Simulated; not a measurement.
The computed numbers are results of PBE+U (U_eff = 6 eV on X's open shell), scalar-relativistic (collinear spin) in a plane-wave PAW code at 420 eV, 6×6×4 k-mesh, Gaussian smearing of 0.05 eV. The datasets are the program's generated set soft_2.

A compound X2SO2 has these computed properties.

```json
{
  "Space group": "P-3m1 (No. 164)",
  "Conventional cell": "a = 3.878 Å, b = 3.878 Å, c = 6.709 Å, α = 90.00°, β = 90.00°, γ = 120.00°",
  "Volume": "17.48 Å³/atom",
  "Band gap": "2.70 eV",
  "Smallest direct gap": "3.23 eV (over both spins)",
  "Magnetic state": "ferromagnetic",
  "Site spin moments": "X 6.86 μB",
  "Spin moment of the cell": "14.00 μB",
  "Bader charges": "X 2.02; O -1.35; S -1.34 e",
  "f electrons (orthogonalised atomic orbitals)": "X 7.05",
  "Bulk modulus (Birch–Murnaghan)": "112 GPa",
  "Pressure derivative B0′": "4.4",
  "Shear modulus (Hill)": "60 GPa",
  "Young's modulus": "152 GPa",
  "Poisson's ratio": "0.27",
  "Elastically stable": "yes"
}
```

Sites: X on 2d, O on 2d, S on 1a.

Question: Which element is X?
A. Sm
B. Dy
C. Gd
D. Eu

Answer: C. X is Gd, so the compound is Gd2SO2.

The start was a prototype's sites filled with these elements; the Crystallography Open Database holds the compound in this structure.

No spin–orbit coupling, a notable omission for heavy elements. The run wasn't fully tested for a lower electronic state. Site moments are of spin, integrated over atomic spheres.

Run times: 9 of the runs behind this (inputs of 5 atoms) took 13 s to 1.8 min of wall time each (median 20 s), on 4 threads of Arm Neoverse V2. Among them: PBE+U fixed-volume relaxation (7 runs), 13 to 21 s each; PBE+U elastic-constant run, 1.8 min. Each time covers all that its run computed. The hosts were shared, so the times are rough. The program was a development build.
